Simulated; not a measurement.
## AlP: relaxed-ion elastic tensor

The calculation used DFT PBE, scalar-relativistic, plane waves, PAW. Settings: 420 eV plane-wave cutoff, Γ-centred 4×4×4 mesh, fixed occupations. No spin polarisation.

Relaxed structure:
```
Al P
1.0
     6.63551    0.00000    0.00000
     0.00000    7.77913    0.00000
     0.00000    0.00000    6.78719
Al P
8 8
Direct
  0.83040 0.86786 0.58654
  0.66960 0.13214 0.08654
  0.16960 0.13214 0.41346
  0.33040 0.86786 0.91346
  0.16960 0.36786 0.91346
  0.33040 0.63214 0.41346
  0.66960 0.36786 0.58654
  0.83040 0.63214 0.08654
  0.69246 0.86668 0.90872
  0.80754 0.13332 0.40872
  0.19246 0.86668 0.59128
  0.30754 0.13332 0.09128
  0.30754 0.36668 0.59128
  0.19246 0.63332 0.09128
  0.69246 0.63332 0.40872
  0.80754 0.36668 0.90872
```

The structure comes from a generated guess, relaxed at this level; another structure or a mixture of phases may lie lower.

(1) Give the relaxed-ion elastic constants (GPa, Voigt order xx yy zz yz xz xy, on the Cartesian axes of the cell above).

(2) Is the crystal stable against homogeneous strain?

(3) And the moduli of a polycrystal (Hill averages)?

## Answers

(1)
C11 = 99.2, C12 = 51.4, C13 = 45.6, C22 = 123.1, C23 = 58.8, C33 = 146.0, C44 = 38.3, C55 = 36.3, C66 = 30.9 GPa; the others vanish.

(2) Yes: the least eigenvalue of the tensor is 30.9 GPa.

(3) B = 74 GPa, G = 35 GPa, E = 91 GPa, ν = 0.30.

Run time: a run of the PBE elastic-constant calculation behind this (16 atoms in its input) took 7.8 min of wall time on 4 threads of Arm Neoverse V2, with a peak memory of 1.1 GiB. Command: `dft run input.yaml --threads 4 --pin off --max-ram 8192MiB --backend cpu --events-out ev --progress --plain --runs-dir out`. The host was shared, so the time is rough. The program was a development build.
